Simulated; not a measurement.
All numbers below come from DFT PBE, scalar-relativistic, plane waves, PAW. Settings: cutoff 420 eV, Γ-centred meshes spaced at most about 0.3 Å⁻¹, and about 0.25 Å⁻¹ or finer for metals (2π included), Gaussian smearing. No spin polarisation.

These are static total energies at zero pressure.

Task: Which of these relaxed structures of BeB is the lowest in energy?
1.

```cif
data_structure
_symmetry_space_group_name_H-M 'P6/mmm'
_symmetry_Int_Tables_number 191
_cell_length_a 1.9614
_cell_length_b 1.9614
_cell_length_c 5.0695
_cell_angle_alpha 90.000
_cell_angle_beta 90.000
_cell_angle_gamma 120.000
_cell_volume 16.89
loop_
_atom_site_label
_atom_site_type_symbol
_atom_site_symmetry_multiplicity
_atom_site_Wyckoff_symbol
_atom_site_fract_x
_atom_site_fract_y
_atom_site_fract_z
_atom_site_occupancy
Be1 Be 1 b 0.00000 0.00000 0.50000 1
B1 B 1 a 0.00000 0.00000 0.00000 1
```

2.

```cif
data_structure
_symmetry_space_group_name_H-M 'R3m:H'
_symmetry_Int_Tables_number 160
_cell_length_a 2.2985
_cell_length_b 2.2985
_cell_length_c 10.0649
_cell_angle_alpha 90.000
_cell_angle_beta 90.000
_cell_angle_gamma 120.000
_cell_volume 46.05
loop_
_atom_site_label
_atom_site_type_symbol
_atom_site_symmetry_multiplicity
_atom_site_Wyckoff_symbol
_atom_site_fract_x
_atom_site_fract_y
_atom_site_fract_z
_atom_site_occupancy
Be1 Be 3 a 0.66667 0.33333 0.30187 1
B1 B 3 a 0.66667 0.33333 0.11479 1
```

3.

```cif
data_structure
_symmetry_space_group_name_H-M 'Fd-3m:1'
_symmetry_Int_Tables_number 227
_cell_length_a 4.8060
_cell_length_b 4.8060
_cell_length_c 4.8060
_cell_angle_alpha 90.000
_cell_angle_beta 90.000
_cell_angle_gamma 90.000
_cell_volume 111.01
loop_
_atom_site_label
_atom_site_type_symbol
_atom_site_symmetry_multiplicity
_atom_site_Wyckoff_symbol
_atom_site_fract_x
_atom_site_fract_y
_atom_site_fract_z
_atom_site_occupancy
Be1 Be 8 a 0.50000 0.00000 0.50000 1
B1 B 8 b 0.00000 0.00000 0.50000 1
```

4.

```cif
data_structure
_symmetry_space_group_name_H-M 'Cmcm'
_symmetry_Int_Tables_number 63
_cell_length_a 2.9950
_cell_length_b 6.7239
_cell_length_c 2.9220
_cell_angle_alpha 90.000
_cell_angle_beta 90.000
_cell_angle_gamma 90.000
_cell_volume 58.84
loop_
_atom_site_label
_atom_site_type_symbol
_atom_site_symmetry_multiplicity
_atom_site_Wyckoff_symbol
_atom_site_fract_x
_atom_site_fract_y
_atom_site_fract_z
_atom_site_occupancy
Be1 Be 4 c 0.00000 0.14155 0.25000 1
B1 B 4 c 0.00000 0.43715 0.25000 1
```

Result: 4. The next of these, cell 2, lies 0.76 eV/atom higher. Forms: cell 4 CrB type, Cmcm; cell 2 R3m; cell 3 NaTl (B32) type, Fd-3m; cell 1 P6/mmm. Counting B atoms around Be (those within 1.25 times the shortest such distance or 1.15 times the sum of covalent radii, 1.27 where that leaves under three; a plus sign parts nearer from farther groups; the shortest distance is added where it exceeds 1.18 times the sum of covalent radii): cell 4 has Be 7; cell 2 has Be 4; cell 3 has Be 4+6; cell 1 has Be 2 from 2.5 Å. Cell 4 holds B–B chains (shortest 1.69 Å); cell 1 holds B–B nets (shortest 1.96 Å) (bonds between like non-metal atoms; other contacts aren't counted). All come from invented guesses. Even the lowest of the cells shown lies +0.07 eV/atom against the elements.

Weakly bound directions are ill-defined at this level, which has no dispersion term (P6/mmm), and this can change margins and order among such cells. Cells relaxed within their symmetry can be saddle points. Some structure types and database cells were kept out of the candidates from the start, so a known form may be missing.
